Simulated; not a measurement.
**A plane-wave run on FeN**

Input file of the program:

```yaml
crystal:
  lattice:
    - [0.0, 2.2123261, 2.2123261]
    - [2.2123261, 0.0, 2.2123261]
    - [2.2123261, 2.2123261, 0.0]
  atoms:
    - { symbol: Fe, position: [0.0, 0.0, 0.0], spin: 4.59 }
    - { symbol: "N", position: [0.25, 0.25, 0.25] }
kpoints:
  mp_grid: { grid: [9, 9, 9], shift: [0, 0, 0] }
  band_path:
    path:
      - [0.0, 0.0, 0.0]
      - [-0.5, -0.5, 0.0]
      - [-0.375, -0.375, 0.25]
      - [-0.375, 0.0, 0.375]
      - [0.0, 0.0, 0.0]
      - [0.0, 0.0, 0.5]
      - [-0.5, -0.25, 0.25]
      - [-0.5, -0.5, 0.0]
    npoints: 8
magnetization:
  spin_polarized: true
scf:
  occupations: { method: fermi_dirac, width: 0.0136 }
  lower_state_search: "off"
  max_iter: 200
hamiltonian:
  pseudopotentials: { kind: paw }
  xc: pbe
basis:
  ecutwfc: 420
  fft_grid_basis: typed
output:
  forces: true
  stress: true
  eigenvalues: true
  bader: true
  populations: true
  elf: true
  write_potential: true
  volumetric_format: npy
  dos:
    e_range: [-12, 8]
    de: 0.05
    projected: { site_lists: { Fe: [Fe], "N": ["N"] } }
checkpoint:
  read: saved_state
```

The run starts from an earlier solution of this cell. The state carries no moments; the state need not be the lowest.

Output (shortened):

```
Magnetization:  0.0000 μB (10.5000 up, 10.5000 down)
Absolute magnetization: 0.0000 μB (∫|ρ↑−ρ↓|, with the PAW one-centre terms)
Spin contamination: 0.0000 ħ² per cell (⟨S²⟩ above its minimum at these occupations)
Per-site moments (μB) at R_I (Å): [(2.778e-7, 0.7903), (-5.294e-7, 0.7903)]
Free energy (F): -4864.4828 eV
Harris-Foulkes:  -4864.4828 eV  (|F-HF|=0.00e0)
Internal energy: -4864.4821 eV  (E = F + TS)
E sigma→0 (E₀):  -4864.4824 eV
Entropy (-TS):   -0.0008 eV (-0.375 meV/atom)
Fermi energy:    12.3098 eV
--- Per-component energies (eV) ---
  E_band       = -299.5589
  E_kinetic    = 475.7674
  E_local      = -2762.6198  (includes V_loc(G=0)·N_el)
  E_nonlocal   = 261.9290
  E_hartree    = 1132.2012
  E_xc         = -175.9093
  E_vxc        = -225.4432  (∫ρ·V_xc dr)
  E_paw        = -1490.6598  (= ΣΔE_a)
  E_vpaw       = -313.5958  (= ΣTr[D̂ρ^β])
  E_aug_tail   = 0.0011  (compensation charges beyond the density's cutoff)
  E_ewald      = -2305.1918
  E_smearing   = -0.0008  (= −TS)
--- Stress (GPa, compression-positive) ---
      -27.9388       0.0000       0.0000
        0.0000     -27.9388       0.0000
        0.0000       0.0000     -27.9388
  P = ⅓ Tr σ = -27.9388 GPa (-279.388 kbar)
--- Bader charges: 2 sites ---
  site symbol  charge [e]  shift [e]    m [muB]
     0     Fe      1.1032     0.0036     0.0000
     1      N     -1.1032     0.0036     0.0000
```

Origin: a known structure type with other elements, at an estimated volume, so it need not be a known compound. Caveats: atoms or cell far from equilibrium.

Cost: the run behind this (2 atoms in its input) took 20 s of wall time on one thread (processor not recorded). The program was a development build.
